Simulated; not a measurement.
# A two-dimensional sheet of HfSeS of the 1T type: a line through a two-coordinate scan, part 2 of 2

Aim: follow the energy of a two-dimensional sheet of HfSeS of the 1T type (3 atoms in the cell) along one coordinate, lattice constant a of the sheet (both vectors scaled alike), with the other held at thickness: height of S2 above Se3, all heights scaled alike = 3.233 Å.

DFT PBE+D3(BJ), scalar-relativistic, plane waves, PAW. Earlier steps stand in the parts before.

### 4 Grid point (3.553 Å, 3.233 Å)

input.yaml

```yaml
crystal:
  lattice:
    - [3.553, 0.0, 0.0]
    - [-1.7765, 3.0769882596, 0.0]
    - [0.0, 0.0, 32.0]
  atoms:
    - { symbol: Hf, position: [0.0, 0.0, 0.5026692959] }
    - { symbol: S, position: [0.3333333333, 0.6666666667, 0.5492994426] }
    - { symbol: Se, position: [0.6666666667, 0.3333333333, 0.4482681926] }
  periodic: [true, true, false]
basis:
  ecutwfc: 420
kpoints:
  mp_grid: { grid: [9, 9, 1] }
hamiltonian:
  xc: pbe
  dispersion: d3bj
scf:
  occupations: { method: gaussian, width: 0.02 }
output:
  forces: true
  stress: true
  eigenvalues: true
```

The run is started by

```console
> dft run input.yaml --threads 1 --pin off --max-ram 3072MiB --backend cpu --events-out ev --progress --plain --runs-dir out
```

The log of the run, shortened:

```text
[...]
SCF converged after 10 iterations
Free energy (F): -22097.477925 eV
[...]
E sigma→0 (E₀):  -22097.477925 eV
Entropy (-TS):   -0.000001 eV (-0.000 meV/atom)
Fermi energy:    -5.210264 eV
[...]
--- Forces (eV/Å), atoms counted from 1 ---
  atom   1  Hf     0.00000000     0.00000000    -0.21701793
  atom   2  S      0.00000000     0.00000000    -0.46033965
  atom   3  Se     0.00000000     0.00000000     0.67739277
[...]
--- 2D stress c σ (N/m, compression-positive) ---
        2.360774       0.000000       0.000000
        0.000000       2.360774       0.000000
        0.000000       0.000000       0.000000
  P = ½ c Tr σ = 2.3608 N/m
--- Band table (eV; the first three rows and the last of 12) ---
[...]
```

Wall time 16 s (1 thread of Arm Neoverse V1, shared host); peak memory 0.5 GiB.

This gives gap on the mesh 0.11 eV (a mesh can miss band crossings, so it may be none).

### 5 Grid point (3.614 Å, 3.233 Å)

input.yaml: that of step 4 with these lines changed.

```diff
@@ -2,4 +2,4 @@
   lattice:
-    - [3.553, 0.0, 0.0]
-    - [-1.7765, 3.0769882596, 0.0]
+    - [3.614, 0.0, 0.0]
+    - [-1.807, 3.1298158093, 0.0]
     - [0.0, 0.0, 32.0]
```

The run is started by

```console
> dft run input.yaml --threads 1 --pin off --max-ram 3072MiB --backend cpu --events-out ev --progress --plain --runs-dir out
```

The log of the run, shortened:

```text
Warning: RAYON_NUM_THREADS=1 ignored (pool sized by the plan → 1); use --threads N
[...]
[... 5 set-up lines as earlier in the session ...]
[...]
Crystal: 3 atoms, lattice volume = 361.957 Å³
Basis set: ecut = 420 eV, 6983 PW (Γ), exchange–correlation on 50×50×432 points (8 copies of the dense FFT grid, shifted against one another)
Bands: 29, of which v1, the nominal top of the filled ones, is band 24 counted from 1 (23 counted from 0)
[... 1 set-up line as earlier in the session ...]
Space group: P3m1 (ITA 156), of the structure as read, at distance tolerance 7.1e-5 Å
k-points: 12 of 81 (time reversal used)
[...]
SCF iter   1: F=—  HF=-22097.507205 eV  |F-HF|=—  |Δ(HF+E_count)|=         —  Δρ=1.27e-3  dr2=6.83e-2  ethr=1.77e-3  ⟨swp⟩=13.2  Hψ=2218  notcnv=0
[...]
SCF iter   8: F=-22097.504635 eV  HF=-22097.504635 eV  |F-HF|=1.88e-9  |Δ(HF+E_count)|=   2.28e-7  Δρ=3.89e-6  dr2=8.33e-8  ethr=2.08e-10  ⟨swp⟩=14.8  Hψ=2431  notcnv=0
[...]
SCF converged after 8 iterations
Free energy (F): -22097.504635 eV
[...]
E sigma→0 (E₀):  -22097.504635 eV
Fermi energy:    -5.285435 eV
[...]
--- Forces (eV/Å), atoms counted from 1 ---
  atom   1  Hf    -0.00000000    -0.00000000    -0.17690511
  atom   2  S     -0.00000000    -0.00000000    -0.74432086
  atom   3  Se     0.00000000     0.00000000     0.92129512
[...]
--- 2D stress c σ (N/m, compression-positive) ---
       -0.034849       0.000000       0.000000
        0.000000      -0.034849       0.000000
        0.000000       0.000000       0.000000
  P = ½ c Tr σ = -0.0348 N/m
--- Band table (eV; the first three rows and the last of 12) ---
[...]
```

It took 15 s on 1 thread of Arm Neoverse V1, shared host; peak memory 0.51 GiB.

Read from this run: gap on the mesh 0.30 eV (a mesh can miss band crossings, so it may be none).

### 6 Point (3.675 Å, 3.233 Å)

input.yaml: that of step 5 with these lines changed.

```diff
@@ -2,4 +2,4 @@
   lattice:
-    - [3.614, 0.0, 0.0]
-    - [-1.807, 3.1298158093, 0.0]
+    - [3.675, 0.0, 0.0]
+    - [-1.8375, 3.1826433589, 0.0]
     - [0.0, 0.0, 32.0]
```

The run is started by

```console
> dft run input.yaml --threads 1 --pin off --max-ram 3072MiB --backend cpu --events-out ev --progress --plain --runs-dir out
```

The log of the run, shortened:

```text
Warning: RAYON_NUM_THREADS=1 ignored (pool sized by the plan → 1); use --threads N
[...]
[... 5 set-up lines as earlier in the session ...]
[...]
Crystal: 3 atoms, lattice volume = 374.279 Å³
Basis set: ecut = 420 eV, 7331 PW (Γ), exchange–correlation on 50×50×432 points (8 copies of the dense FFT grid, shifted against one another)
Bands: 29, of which v1, the nominal top of the filled ones, is band 24 counted from 1 (23 counted from 0)
[... 1 set-up line as earlier in the session ...]
Space group: P3m1 (ITA 156), of the structure as read, at distance tolerance 7.2e-5 Å
k-points: 12 of 81 (time reversal used)
[...]
SCF iter   1: F=—  HF=-22097.479990 eV  |F-HF|=—  |Δ(HF+E_count)|=         —  Δρ=1.14e-3  dr2=5.42e-2  ethr=1.77e-3  ⟨swp⟩=13.3  Hψ=2212  notcnv=0
[...]
SCF iter   8: F=-22097.478219 eV  HF=-22097.478219 eV  |F-HF|=4.62e-8  |Δ(HF+E_count)|=   1.48e-7  Δρ=2.15e-6  dr2=2.20e-8  ethr=2.08e-10  ⟨swp⟩=15.8  Hψ=2036  notcnv=0
[...]
SCF converged after 8 iterations
Free energy (F): -22097.478219 eV
[...]
E sigma→0 (E₀):  -22097.478219 eV
Fermi energy:    -5.356782 eV
[...]
--- Forces (eV/Å), atoms counted from 1 ---
  atom   1  Hf     0.00000000    -0.00000000    -0.14142718
  atom   2  S      0.00000000    -0.00000000    -0.99688814
  atom   3  Se     0.00000000     0.00000000     1.13834516
[...]
--- 2D stress c σ (N/m, compression-positive) ---
       -2.106045       0.000000       0.000000
        0.000000      -2.106045       0.000000
        0.000000       0.000000       0.000000
  P = ½ c Tr σ = -2.1060 N/m
--- Band table (eV; the first three rows and the last of 12) ---
[...]
```

Wall time 15 s (1 thread of Arm Neoverse V1, shared host); peak memory 0.52 GiB.

This gives gap on the mesh 0.47 eV (a mesh can miss band crossings, so it may be none).

### 7 Grid point (3.737 Å, 3.233 Å)

input.yaml: that of step 6 with these lines changed.

```diff
@@ -2,4 +2,4 @@
   lattice:
-    - [3.675, 0.0, 0.0]
-    - [-1.8375, 3.1826433589, 0.0]
+    - [3.737, 0.0, 0.0]
+    - [-1.8685, 3.2363369339, 0.0]
     - [0.0, 0.0, 32.0]
```

The run is started by

```console
> dft run input.yaml --threads 1 --pin off --max-ram 3072MiB --backend cpu --events-out ev --progress --plain --runs-dir out
```

The log of the run, shortened:

```text
[...]
SCF converged after 7 iterations
Free energy (F): -22097.402771 eV
[...]
E sigma→0 (E₀):  -22097.402771 eV
Fermi energy:    -5.423953 eV
[...]
--- Forces (eV/Å), atoms counted from 1 ---
  atom   1  Hf     0.00000000     0.00000000    -0.11042630
  atom   2  S      0.00000000     0.00000000    -1.22336902
  atom   3  Se     0.00000000     0.00000000     1.33382052
[...]
--- 2D stress c σ (N/m, compression-positive) ---
       -3.916605       0.000000       0.000000
        0.000000      -3.916605       0.000000
        0.000000       0.000000       0.000000
  P = ½ c Tr σ = -3.9166 N/m
--- Band table (eV; the first three rows and the last of 12) ---
[...]
```

Wall time 15 s (1 thread of Arm Neoverse V1, shared host); peak memory 0.52 GiB.

From the log: gap on the mesh 0.62 eV (a mesh can miss band crossings, so it may be none).

### 8 The run at (3.859 Å, 3.233 Å)

input.yaml: that of step 7 with these lines changed.

```diff
@@ -2,4 +2,4 @@
   lattice:
-    - [3.737, 0.0, 0.0]
-    - [-1.8685, 3.2363369339, 0.0]
+    - [3.859, 0.0, 0.0]
+    - [-1.9295, 3.3419920332, 0.0]
     - [0.0, 0.0, 32.0]
```

The run is started by

```console
> dft run input.yaml --threads 1 --pin off --max-ram 3072MiB --backend cpu --events-out ev --progress --plain --runs-dir out
```

The log of the run, shortened:

```text
[...]
SCF converged after 8 iterations
Free energy (F): -22097.131639 eV
[...]
E sigma→0 (E₀):  -22097.131639 eV
Fermi energy:    -5.544197 eV
[...]
--- Forces (eV/Å), atoms counted from 1 ---
  atom   1  Hf     0.00000000     0.00000000    -0.06281398
  atom   2  S      0.00000000     0.00000000    -1.58920719
  atom   3  Se     0.00000000    -0.00000000     1.65202544
[...]
--- 2D stress c σ (N/m, compression-positive) ---
       -6.744460       0.000000       0.000000
        0.000000      -6.744460       0.000000
        0.000000       0.000000       0.000000
  P = ½ c Tr σ = -6.7445 N/m
--- Band table (eV; the first three rows and the last of 12) ---
[...]
```

It took 16 s on 1 thread of Arm Neoverse V1, shared host; peak memory 0.55 GiB.

Read from this run: gap on the mesh 0.87 eV; ionisation potential 6.01 eV (top face), 5.95 eV (bottom face); electron affinity 5.14 eV (top face), 5.08 eV (bottom face).

### 9 Changed: xc_grid 3, occupations.method methfessel_paxton, occupations.width 0.1

input.yaml: that of step 8 with these lines changed.

```diff
@@ -12,2 +12,3 @@
   ecutwfc: 420
+  xc_grid: 3
 kpoints:
@@ -18,6 +19,6 @@
 scf:
-  occupations: { method: gaussian, width: 0.02 }
+  occupations: { method: methfessel_paxton, width: 0.1 }
 output:
   forces: true
+  eigenvalues: true
   stress: true
-  eigenvalues: true
```

The run is started by

```console
> dft run input.yaml --threads 1 --pin off --max-ram 3072MiB --backend cpu --events-out ev --progress --plain --runs-dir out
```

The log of the run, shortened:

```text
Warning: RAYON_NUM_THREADS=1 ignored (pool sized by the plan → 1); use --threads N
[...]
[... 5 set-up lines as earlier in the session ...]
[...]
Crystal: 3 atoms, lattice volume = 412.696 Å³
Basis set: ecut = 420 eV, 8123 PW (Γ), exchange–correlation on 81×81×648 points (27 copies of the dense FFT grid, shifted against one another)
Bands: 29, of which v1, the nominal top of the filled ones, is band 24 counted from 1 (23 counted from 0)
[... 1 set-up line as earlier in the session ...]
Space group: P3m1 (ITA 156), of the structure as read, at distance tolerance 7.4e-5 Å
k-points: 12 of 81 (time reversal used)
[...]
Stability not checked: this state was not tested for a lower state beside it, because cold or Methfessel-Paxton smearing, or corrected tetrahedra, fill the levels in a way that the test cannot read (fill_not_monotonic; see scf.lower_state_search)
Free energy (F): -22097.131643 eV
[...]
E sigma→0 (E₀):  -22097.131643 eV
Fermi energy:    -5.550481 eV
Step filling:    the computed levels leave a gap of 0.8654 eV = 8.7 smearing widths at the electron count; against every level under it full and every level over it empty, smearing changes F+E_penalty+E_count by +1.69e-8 meV and its σ→0 estimate by -1.45e-7 meV
[...]
--- Forces (eV/Å), atoms counted from 1 ---
  atom   1  Hf     0.00000000     0.00000000    -0.06282809
  atom   2  S      0.00000000     0.00000000    -1.58919077
  atom   3  Se    -0.00000000    -0.00000000     1.65201977
[...]
--- 2D stress c σ (N/m, compression-positive) ---
       -6.744406      -0.000000      -0.000000
        0.000000      -6.744406       0.000000
        0.000000       0.000000       0.000000
  P = ½ c Tr σ = -6.7444 N/m
--- Band table (eV; the first three rows and the last of 12) ---
[...]
```

Wall time 15 s (1 thread of Arm Neoverse V1, shared host); peak memory 0.63 GiB.

| run | ending | energy change | gap (eV) | force (eV/Å) | cycles | time |
| --- | --- | --- | --- | --- | --- | --- |
| step 8 | converged | 0 | 0.87 | 1.65 | 8 | 16 s |
| variant | converged | 0.0 meV/atom (σ→0) | 0.87 | 1.65 | 8 | 15 s |

Changing the numerical grids and smearing hardly moves the energy: 0.0 meV/atom.

### 10 Results

What follows sums up all 2 parts.

| lattice constant a of the sheet (both vectors scaled alike) (Å) | step | energy (meV/atom) | slope (meV/atom per Å) | band gap on the k-mesh (eV) |
| --- | --- | --- | --- | --- |
| 3.492 | 3 | 36 | −584 | 0.00 |
| 3.553 | 4 | 9 | −302 | 0.11 |
| 3.614 | 5 | 0 | 5 | 0.30 |
| 3.675 | 6 | 9 | 279 | 0.47 |
| 3.737 | 7 | 34 | 527 | 0.62 |
| 3.798 | – | 73 | 745 | 0.75 |
| 3.859 | 8 | 124 | 938 | 0.87 |

Energies count from the lowest point of the line. Rows without a step come from runs not printed here or follow by symmetry. Slopes come from the forces (and the stress, where the cell changes), not from differences of energies.

```csv
run,outcome
"step 9, run with xc_grid 3, occupations.method methfessel_paxton, occupations.width 0.1 (against step 8)",0.0 meV/atom
```

What this shows: Along the line the energy is lowest at 3.614 Å. Energies and slopes round the minimum, fitted together, put the minimum at 3.6131 Å, with a curvature of about 4800 meV/atom per Å². The highest point computed, at 3.859 Å, lies 124 meV/atom above the lowest. The gap on the mesh reads zero on part of the line; semilocal functionals close small gaps early. This is one cut through a surface in two coordinates; the map's lowest point lies off it. The gap on the mesh closes on part of the grid. These runs have no spin-orbit coupling; with Hf it would split and shift bands.
